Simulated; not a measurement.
An input:

```yaml
crystal:
  lattice:
    - [-2.9773321013, 2.9790067394, 1.6030901642]
    - [2.9790067394, -2.9773321013, 1.6030901642]
    - [2.9770686044, 2.9770686044, -1.600020461]
  atoms:
    - { symbol: Sn, position: [2.31878e-05, 0.9999768122, 0.0] }
    - { symbol: Sn, position: [0.7499768122, 0.2500231878, 0.5] }
hamiltonian:
  xc: pbe
  pseudopotentials:
    kind: paw
    paw:
      Sn: "pseudopotentials/Sn.paw"
basis:
  ecutwfc: 420
  fft_grid_basis: typed
kpoints:
  mp_grid: { grid: [11, 11, 8], shift: [0, 0, 0] }
magnetization:
  spin_polarized: false
scf:
  occupations: { method: fermi_dirac, width: 0.1 }
  lower_state_search: "off"
output:
  stress: true
```

Output

```
Engine: dft, x86_64-unknown-linux-gnu
Pseudopotentials: kind: paw
Pseudopotential: Sn, paw, valence charge 14, recommended cutoff 420 eV (normal) 
Functional definition: PBE
  parameter kappa = 0.804
  parameter beta = 0.06672455060314922
  exchange = pbe_x(kappa = kappa, mu = beta*pi^2/3)
  correlation = pbe_c(beta = beta)
Crystal: 2 atoms, lattice volume = 56.869 Å³
Basis set: ecut = 420 eV, 1113 PW (Γ)
Bands: 18, of which v1, the nominal top of the filled ones, is band 14 counted from 1 (13 counted from 0)
Symmetry: 4 space group operations
Space group: C2/c (ITA 15), of the structure as read, at distance tolerance 3.8e-5 Å
k-points: 270 of 968
Non-local potential: Sn, projectors of the file, l = 0: 2, l = 1: 2, l = 2: 2, l = 3: 2
PAW form: soft (Blöchl's): semilocal exchange-correlation on the pseudo side does not see the compensation charge
PAW one-centre angular grid: Sn, 590 points (default); XC on 64 Gauss nodes
Initial density: superposition of atomic densities (neutral atoms: chi_scale 0, normalization atom), corrected by the library's trained network
Initial wavefunctions: pseudopotential atomic-orbital guess
Functional: x = pbe(κ = 0.804, μ = 0.2195149727645171), c = pbe(β = 0.06672455060314922)
SCF iter   1: F=—  HF=-12048.366205 eV  |F-HF|=—  |Δ(HF+E_count)|=         —  Δρ=8.79e-4  dr2=2.85e-4  ethr=1.77e-3  ⟨swp⟩=5.6  Hψ=24250  notcnv=0
SCF iter   2: F=—  HF=-12048.364951 eV  |F-HF|=—  |Δ(HF+E_count)|=   1.25e-3  Δρ=5.53e-4  dr2=1.35e-4  ethr=1.02e-6  ⟨swp⟩=2.2  Hψ=10836  notcnv=0
SCF iter   3: F=—  HF=-12048.364999 eV  |F-HF|=—  |Δ(HF+E_count)|=   4.76e-5  Δρ=2.43e-4  dr2=2.37e-5  ethr=4.82e-7  ⟨swp⟩=2.0  Hψ=8648  notcnv=0
SCF iter   4: F=—  HF=-12048.365010 eV  |F-HF|=—  |Δ(HF+E_count)|=   1.10e-5  Δρ=1.00e-4  dr2=3.70e-6  ethr=8.46e-8  ⟨swp⟩=2.0  Hψ=5953  notcnv=0
SCF iter   5: F=—  HF=-12048.365007 eV  |F-HF|=—  |Δ(HF+E_count)|=   2.64e-6  Δρ=2.35e-5  dr2=2.27e-7  ethr=1.32e-8  ⟨swp⟩=2.0  Hψ=8609  notcnv=0
SCF iter   6: F=-12048.365007 eV  HF=-12048.365007 eV  |F-HF|=5.17e-10  |Δ(HF+E_count)|=   8.14e-8  Δρ=1.66e-6  dr2=9.67e-10  ethr=3.57e-10  ⟨swp⟩=4.9  Hψ=17931  notcnv=0
SCF 1 converged in 6 iterations: F = -12048.365007 eV  dr2 = 9.67e-10
SCF converged after 6 iterations
Free energy (F): -12048.365007 eV
Harris-Foulkes:  -12048.365007 eV  (|F-HF|=5.17e-10)
Internal energy: -12048.334891 eV  (E = F + TS)
E sigma→0 (E₀):  -12048.349949 eV
Entropy (-TS):   -0.030116 eV (-15.058 meV/atom)
Fermi energy:    10.024352 eV
--- Per-component energies (eV) ---
  E_band       = -181.648168
  E_kinetic    = 372.234395
  E_local      = -1764.092857  (includes V_loc(G=0)·N_el)
  E_nonlocal   = -64.887681
  E_hartree    = 1088.165043
  E_xc         = -764.847066
  E_vxc        = -191.670313  (∫ρ·V_xc dr)
  E_paw        = -8272.002093  (= ΣΔE_a)
  E_vpaw       = -709.562480  (= ΣTr[D̂ρ^β])
  E_aug_tail   = -0.000001  (compensation charges beyond the density's cutoff)
  E_ewald      = -2642.904631
  E_smearing   = -0.030116  (= −TS)
  E_closure    = -0.000000  (closes the sum)
  Σ components = -12048.365007   (vs F -12048.365007, Δ=0.00e0)
--- Stress (GPa, compression-positive) ---
       -0.001398       0.001957       0.001750
        0.001957      -0.001398       0.001750
        0.001750       0.001750      -0.018488
  P = ⅓ Tr σ = -0.0071 GPa (-0.071 kbar)
```

Launched by

```sh
dft run input.yaml --threads 1 --pin off --max-ram 3584MiB --backend cpu --events-out ev --progress --plain --runs-dir out
```

On 1 thread of Intel(R) Xeon(R) Platinum 8259CL CPU @ 2.50GHz (Skylake/Cascade Lake) (shared host) this took about 20 s of wall time and 20 s of CPU time.
